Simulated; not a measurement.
## Si4Ni3Pt: rattling a relaxed structure

The structure comes from a generated guess, relaxed at this level; another structure or a mixture of phases may lie lower.

Level of theory: DFT PBE, scalar-relativistic, plane waves, PAW. Cutoff 420 eV; k points 8×8×8 on the computed 8-atom cell (Γ-centred); Gaussian smearing, width 0.10 eV; no spin polarisation.

The cell below (8 atoms, space group P4mm (No. 99)) is relaxed within its symmetry.

```cif
data_structure
_symmetry_space_group_name_H-M 'P 1'
_symmetry_Int_Tables_number 1
_cell_length_a 4.5759
_cell_length_b 4.5759
_cell_length_c 4.8189
_cell_angle_alpha 90.000
_cell_angle_beta 90.000
_cell_angle_gamma 90.000
_cell_volume 100.90
loop_
_atom_site_label
_atom_site_type_symbol
_atom_site_fract_x
_atom_site_fract_y
_atom_site_fract_z
_atom_site_occupancy
Si1 Si 0.00000 0.50000 0.84865 1
Si2 Si 0.50000 0.00000 0.84865 1
Si3 Si 0.00000 0.00000 0.16558 1
Si4 Si 0.50000 0.50000 0.15392 1
Ni1 Ni 0.00000 0.50000 0.33213 1
Ni2 Ni 0.50000 0.00000 0.33213 1
Ni3 Ni 0.50000 0.50000 0.65973 1
Pt1 Pt 0.00000 0.00000 0.65917 1
```

For the test it was strained at random (σ = 1.5 % a component), the atoms were moved at random (σ = 0.05 Å), and all was relaxed again on a coarse 6×6×4 mesh (in the run’s order of axes) with 0.20 eV smearing, with no symmetry imposed.

Spin–orbit coupling, which can matter for Pt, is left out. Trial moments died out on the coarse mesh, so the last step has no spin; another magnetic start might hold.

Question: What happens?

Answer: It returns, within 1 meV/atom of the unmoved cell on that mesh and with the same symmetry when read at 0.1 Å. So it is stable against the distortions that fit this cell and that this random move excites. Modes that don't fit the cell aren't tested.

Wall time of the runs with 8 atoms in the input, where recorded: PBE single point (2 runs), 6 to 31 s each; PBE cell relaxation (2 runs), 71 s to 1.7 min each. They ran on 4 threads of Intel Xeon at 2.7 GHz. Launch command: `dft run input.yaml --threads 4 --pin off --max-ram 8192MiB --backend cpu --events-out ev --progress --plain --runs-dir out`. This isn't a like-for-like benchmark. The hosts were shared, so the times are rough. The program was a development build.
